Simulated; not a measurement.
# ZrTi₅C₆ and its competing phases

Theory: DFT PBE, scalar-relativistic, plane waves, PAW. All cells share a 420 eV cutoff and Γ-centred k meshes spaced at most about 0.3 Å⁻¹ (about 0.25 or finer for metals, 2π included). No spin polarisation.

Formation energies are uncorrected and refer to the elements' standard structures at the same level.

Temperature and zero-point effects are left out. The reference form of C is held partly by dispersion forces, which this level lacks.

The competitors are the elements and 10 reference phases of this chemical system (from databases or known types, among them Ti2C, Ti3C2, Ti8C5, TiC, Zr10C9, ZrC, ZrTi, ZrTi2), relaxed at the same level; other known phases may be missing.

The candidate was reached from: Zr and Ti ordered on rock salt sites.

```
Zr Ti C
1.0
     3.12392    0.00000    0.00000
     0.00000    3.12392    0.00000
     0.00000    0.00000   13.17987
Zr Ti C
1 5 6
Direct
  0.00000 0.00000 0.00000
  0.00000 0.00000 0.66264
  0.50000 0.50000 0.82515
  0.50000 0.50000 0.17485
  0.00000 0.00000 0.33736
  0.50000 0.50000 0.50000
  0.00000 0.00000 0.82457
  0.50000 0.50000 0.00000
  0.00000 0.00000 0.17543
  0.50000 0.50000 0.33669
  0.00000 0.00000 0.50000
  0.50000 0.50000 0.66331
```

Question: Is it stable, and against what?

Answer: Not stable. Its formation energy is -0.784 eV/atom. The lowest competing mixture at this composition is this:

| phase | space group | source | share of atoms | ΔE_f (eV/atom) |
| --- | --- | --- | --- | --- |
| TiC | Fm-3m (No. 225) | textbook type | 0.8333 | -0.831 |
| ZrC | Fm-3m (No. 225) | textbook type | 0.1667 | -0.858 |

The mixture lies at -0.836 eV/atom, and the candidate lies 52 meV/atom above it (51 meV/atom from unrounded values). The candidate matches no cell in the subsets of the Crystallography Open Database and the Materials Project at hand. It is metastable at best. Whether it is a true minimum wasn't tested by phonons.
